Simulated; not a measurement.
An input:

```yaml
crystal:
  lattice:
    - [-2.8144911835, 2.4494098528, 1.1884844436]
    - [2.4494098528, -2.8144911835, 1.1884844436]
    - [2.0562848258, 2.0562848258, -1.8571315694]
  atoms:
    - { symbol: Co, position: [0.9886644562, 0.0113355438, 1.0] }
    - { symbol: Co, position: [0.7613355438, 0.2386644562, 0.5] }
hamiltonian:
  xc: revpbe
  pseudopotentials:
    kind: paw
    paw:
      Co: "pseudopotentials/Co.paw"
basis:
  ecutwfc: 420
  fft_grid_basis: typed
kpoints:
  mp_grid: { grid: [30, 30, 21], shift: [0, 0, 0] }
magnetization:
  spin_polarized: false
scf:
  occupations: { method: fermi_dirac, width: 0.1 }
output:
  write_density: true
  write_potential: true
  elf: true
  volumetric_format: npy
```

and its output:

```
Engine: dft, x86_64-unknown-linux-gnu
Pseudopotentials: kind: paw
Pseudopotential: Co, paw, valence charge 17, recommended cutoff 420 eV (normal) 
Functional definition: revPBE
  parameter kappa = 1.245
  parameter beta = 0.06672455060314922
  exchange = pbe_x(kappa = kappa, mu = beta*pi^2/3)
  correlation = pbe_c(beta = beta)
Crystal: 2 atoms, lattice volume = 22.160 Å³
Basis set: ecut = 420 eV, 429 PW (Γ)
Bands: 21, of which v1, the nominal top of the filled ones, is band 17 counted from 1 (16 counted from 0)
Symmetry: 4 space group operations
Space group: C2/c (ITA 15), of the structure as read, at distance tolerance 2.8e-5 Å
k-points: 4891 of 18900
Non-local potential: Co, projectors of the file, l = 0: 3, l = 1: 2, l = 2: 3, l = 3: 1
PAW form: soft (Blöchl's): semilocal exchange-correlation on the pseudo side does not see the compensation charge
PAW frozen core: Co, regenerated for the run's functional, and the local potential with it (the file was generated under x = pbe(κ = 0.804, μ = 0.2195149727645171), c = pbe(β = 0.06672455060314922))
PAW one-centre angular grid: Co, 590 points (default); XC on 64 Gauss nodes
Initial density: superposition of atomic densities (neutral atoms: chi_scale 0, normalization atom), corrected by the library's trained network
Initial wavefunctions: pseudopotential atomic-orbital guess
Functional: x = revpbe(κ = 1.245, μ = 0.2195149727645171), c = pbe(β = 0.06672455060314922)
SCF iter   1: F=—  HF=-10258.439223 eV  |F-HF|=—  |Δ(HF+E_count)|=         —  Δρ=7.71e-3  dr2=2.70e-3  ethr=1.77e-3  ⟨swp⟩=4.2  Hψ=375644  notcnv=0
SCF iter   2: F=—  HF=-10258.439445 eV  |F-HF|=—  |Δ(HF+E_count)|=   2.22e-4  Δρ=2.99e-3  dr2=3.95e-4  ethr=7.94e-6  ⟨swp⟩=2.3  Hψ=217735  notcnv=0
SCF iter   3: F=—  HF=-10258.439631 eV  |F-HF|=—  |Δ(HF+E_count)|=   1.86e-4  Δρ=9.14e-4  dr2=4.13e-5  ethr=1.16e-6  ⟨swp⟩=2.5  Hψ=143579  notcnv=0
SCF iter   4: F=—  HF=-10258.439658 eV  |F-HF|=—  |Δ(HF+E_count)|=   2.76e-5  Δρ=1.18e-4  dr2=1.40e-6  ethr=1.21e-7  ⟨swp⟩=2.3  Hψ=150251  notcnv=0
SCF iter   5: F=—  HF=-10258.439659 eV  |F-HF|=—  |Δ(HF+E_count)|=   1.58e-7  Δρ=4.08e-5  dr2=2.79e-7  ethr=4.12e-9  ⟨swp⟩=2.0  Hψ=149755  notcnv=0
SCF iter   6: F=-10258.439659 eV  HF=-10258.439659 eV  |F-HF|=2.04e-9  |Δ(HF+E_count)|=   3.00e-8  Δρ=1.17e-5  dr2=1.40e-8  ethr=2.94e-10  ⟨swp⟩=4.0  Hψ=309112  notcnv=0
SCF 1 converged in 6 iterations: F = -10258.439659 eV  dr2 = 1.40e-8
SCF converged after 6 iterations
Free energy (F): -10258.439659 eV
Harris-Foulkes:  -10258.439659 eV  (|F-HF|=2.04e-9)
Internal energy: -10258.282247 eV  (E = F + TS)
E sigma→0 (E₀):  -10258.360953 eV
Entropy (-TS):   -0.157412 eV (-78.706 meV/atom)
Fermi energy:    18.200127 eV
--- Per-component energies (eV) ---
  E_band       = -502.661888
  E_kinetic    = 909.950521
  E_local      = -5833.399012  (includes V_loc(G=0)·N_el)
  E_nonlocal   = 906.395658
  E_hartree    = 2451.125216
  E_xc         = -318.507212
  E_vxc        = -410.603882  (∫ρ·V_xc dr)
  E_paw        = -3037.051601  (= ΣΔE_a)
  E_vpaw       = -977.264659  (= ΣTr[D̂ρ^β])
  E_aug_tail   = 0.000195  (compensation charges beyond the density's cutoff)
  E_ewald      = -5336.730103
  E_core_change = -0.065908  (= ΣΔE_core)
  E_smearing   = -0.157412  (= −TS)
  E_closure    = 0.000000  (closes the sum)
  Σ components = -10258.439659   (vs F -10258.439659, Δ=0.00e0)
--- Band table (eV; the first three rows and the last of 4891) ---
  k-point 0: bands = ["-76.9429", "-76.8553", "-40.3980", "-40.0655", "-39.9934", "-39.9889", "-39.9299", "-39.9265", "9.4418", "13.6478", "14.7541", "15.6510", "16.2079", "17.0494", "17.2193", "17.7873", "18.0498", "18.3840", "18.8720", "19.9636", "26.7705"]
  k-point 1: bands = ["-76.9420", "-76.8553", "-40.3954", "-40.0695", "-39.9951", "-39.9882", "-39.9320", "-39.9299", "9.5045", "13.6897", "14.7611", "15.6577", "16.1952", "17.0585", "17.2082", "17.7221", "18.0980", "18.3789", "18.6011", "20.3079", "26.7813"]
  k-point 2: bands = ["-76.9390", "-76.8553", "-40.3874", "-40.0810", "-40.0001", "-39.9861", "-39.9479", "-39.9298", "9.6914", "13.8114", "14.7801", "15.6721", "16.1602", "17.0796", "17.1746", "17.5877", "18.1636", "18.1828", "18.3661", "20.9761", "26.8132"]
  k-point 4890: bands = ["-76.8769", "-76.8755", "-40.3495", "-40.3485", "-40.0292", "-40.0282", "-39.9465", "-39.9384", "13.6677", "13.6883", "15.6594", "15.7936", "17.0641", "17.0702", "17.8097", "17.8477", "17.9622", "17.9988", "18.6289", "18.8024", "24.8155"]
```

Run time: the run behind this (2 atoms in its input) took 3 min of wall time on 2 threads (processor not recorded). The program was a development build.
